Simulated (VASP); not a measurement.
# Sc: electric field gradients with LDA

Sc:

```
CELL_PARAMETERS angstrom
-1.83873 1.83873 1.83873
1.83873 -1.83873 1.83873
1.83873 1.83873 -1.83873
ATOMIC_POSITIONS crystal
Sc 0.00000 0.00000 0.00000
```

This isn't the form of Sc at room conditions, which is hcp.

```yaml
Program: VASP 6.6.1
Task: electric field gradients
Functional: LDA
Potentials_or_basis: VASP PAW LDA potentials, release 64 (Sc_sv)
Cutoff: 520 eV
k_mesh: 13 × 13 × 13
Occupations: fermi-dirac, width 0.05 eV
Spin: no spin polarisation
Dipole_correction: no
Further_INCAR_settings: ALGO = Fast; EDIFF = 1e-08; NBANDS = 12
```

```
Pressure               : -4.6 GPa
Band gap on the k mesh : none (metal or under the smearing width)
```

Levels at points of the mesh, in eV from the Fermi level:
```tsv
k point	band 1	band 2	band 3	band 4	band 5	band 6	band 7	band 8	band 9	band 10
(0.00, 0.00, 0.00)	-48.99	-27.74	-27.74	-27.74	-5.17	1.37	1.37	1.37	2.80	2.80
```

Electric field gradients, principal values (V/Å²):
| atom | Vxx | Vyy | Vzz |
| --- | --- | --- | --- |
| 1 Sc | 0.001 | 0.001 | -0.002 |

It took 13 s on 1 thread of AMD EPYC 9R45 96-Core Processor (Zen 5), with other jobs on the host, peak memory 0.11 GiB.
